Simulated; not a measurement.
Ge3Te2O, before and after

A trial structure of Ge3Te2O was built thus: species swapped into a database cell of LaNi3Rh2 (Cmmm, No. 65), with O on the La sites, Ge on the Ni sites and Te on the Rh sites. The dimensions are guesses.

start.xyz

```xyz
6
Lattice="3.0683 -4.9961 0.0000 3.0683 4.9961 0.0000 0.0000 0.0000 4.6059" Properties=species:S:1:pos:R:3 pbc="T T T"
Ge    3.0683    3.4388    0.0000
Ge    3.0683   -3.4388    0.0000
Ge    0.0000    0.0000    2.3029
Te    1.5342    2.4981    2.3029
Te    1.5342   -2.4981    2.3029
O     3.0683    0.0000    0.0000
```

Method: DFT PBE, scalar-relativistic, plane waves, PAW. Cutoff 420 eV, Gaussian smearing, Γ-centred meshes. Cell and atoms relax first on a coarse mesh, the cell is then made exact in the group found at 0.06 to 0.08 Å, and last on a converged mesh; the steps can't lower the symmetry of their start. No spin polarisation.

end.xyz

```xyz
6
Lattice="4.0298 -4.5934 0.0000 4.0298 4.5934 0.0000 0.0000 0.0000 4.2926" Properties=species:S:1:pos:R:3 pbc="T T T"
Ge    4.0298    1.7913    0.0000
Ge    4.0298   -1.7913    0.0000
Ge    0.0000    0.0000    2.1463
Te    2.0149    2.2967    2.1463
Te    2.0149   -2.2967    2.1463
O     4.0298    0.0000    0.0000
```

The symmetry stays Cmmm (No. 65). The volume per atom grows by 12.5 %, from 23.5 to 26.5 Å³. The shortest distance goes from 2.78 Å (Ge–Ge) to 1.79 Å (Ge–O). The end is written in a standard setting, so origin, axes and order of atoms can differ from the start's.

```
Volume per atom                          : 26.49 Å³
Density                                  : 5.11 g/cm³
Formation energy                         : −0.19 eV/atom
Gap on the 6×6×8 mesh of the 6-atom cell : 0 eV (a metal)
```

Formation energies are uncorrected and refer to the elements' standard structures at the same level (O₂ as a molecule).

The last run used Gaussian smearing of 0.10 eV. Spin–orbit coupling, which can matter for Te, is left out. The reference form of Te is held partly by dispersion forces, which this level lacks. Symmetry constrained the relaxation, so the result can be a saddle point. Another cell of the same search, in P2_1, lies 188 meV/atom lower, so this cell isn't the stable form at this level.

Time and hardware: 4 of the runs behind this (PBE cell relaxation; inputs of 6 to 12 atoms) took 35 s to 4.7 min of wall time each, on one thread of Intel Xeon 6975P-C (Granite Rapids). Launch command: `dft run input.yaml --threads 1 --pin off --max-ram 2560MiB --backend cpu --events-out ev --progress --plain --runs-dir out`. The hosts were shared, and the program was a development build.
